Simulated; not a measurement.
Theory: DFT PBE, scalar-relativistic, plane waves, PAW, and for the lanthanide a 4f-in-core norm-conserving potential. Cutoff 770 eV, Γ-centred meshes of about 0.25 Å⁻¹ or finer for metals and 0.3 Å⁻¹ for insulators (2π included), Gaussian smearing. No spin polarisation.

Relaxed structures of ErB2C2, with energies over the first row. Coordination counts C atoms around B and Er (those within 1.25 times the shortest such distance or 1.15 times the sum of covalent radii, 1.27 where that leaves under three; a plus sign parts nearer from farther groups).

```
#   form                  sites  V (Å³/atom)  coordination  ΔE (meV/atom)
1  P-3m1      Er 1b; B 2d; C 2d         10.7     Er 6, B 3              0
2   Fddd    Er 8a; B 16f; C 16g          8.7     Er 6, B 4             82
3   Pmma  Er 2e; B 2f, 2d; C 4j         11.8   Er 4+4, B 2             99
```

A further structure, relaxed alike:

Space group P-3m1 (No. 164). a = 2.952 Å, b = 2.952 Å, c = 5.712 Å, α = 90.00°, β = 90.00°, γ = 120.00°
```tsv
atom	site	symmetry	x	y	z
Er	1a	-3m.	0.0000	0.0000	0.0000
B	2d	3m.	0.3333	0.6667	0.6295
C	2d	3m.	0.3333	0.6667	0.3198
```

Problem. Where does it fall in the ranking, and at what energy?

Solution. It is the lowest, 40 meV/atom below row 1, with space group P-3m1 (No. 164) and 8.6 Å³/atom. The shortest distance is 1.73 Å (B–C) in this cell and 1.65 Å (B–C) in row 1. Er has 6 C at 2.50 Å and 6 B at 2.72 Å; around B lie 4 C at 1.73–1.77 Å, 3 B at 2.26 Å and 3 Er at 2.72 Å; around C lie 4 B at 1.73–1.77 Å and 3 Er at 2.50 Å.

The k mesh leaves some 4 meV/atom of noise in the energy of each metallic cell. In P-3m1 at 8.6 Å³/atom, P-3m1 at 10.7 Å³/atom an odd number of valence electrons (the lanthanide is held trivalent, its 4f shell in the core) allows no gap without spin; another valence of the lanthanide, a larger cell or a magnetic state could open one. With atoms moved at random, the further cell came back. Row 1, row 2 and row 3 had no clear such test and can be saddle points. The part of the Crystallography Open Database at hand lists ErB2C2 in space group No. 127, which no cell shown has. Some structure types and database cells were kept out of the candidates from the start, so a known form may be missing.

The lanthanide is trivalent by construction, without f bands, f moments or other valences.

Wall times, where recorded: PBE cell relaxation (4 runs, 5 to 10 atoms), 14 s to 4.3 min each on one thread; PBE phonon run, 4.8 min on 3 threads. They ran on Intel Xeon 6975P-C (Granite Rapids). Launch command of the longest: `dft run input.yaml --threads 3 --pin off --max-ram 8448MiB --backend cpu --events-out ev --progress --plain --runs-dir out`. Each time covers all that its run computed. The hosts were shared with other jobs. The program was a development build.
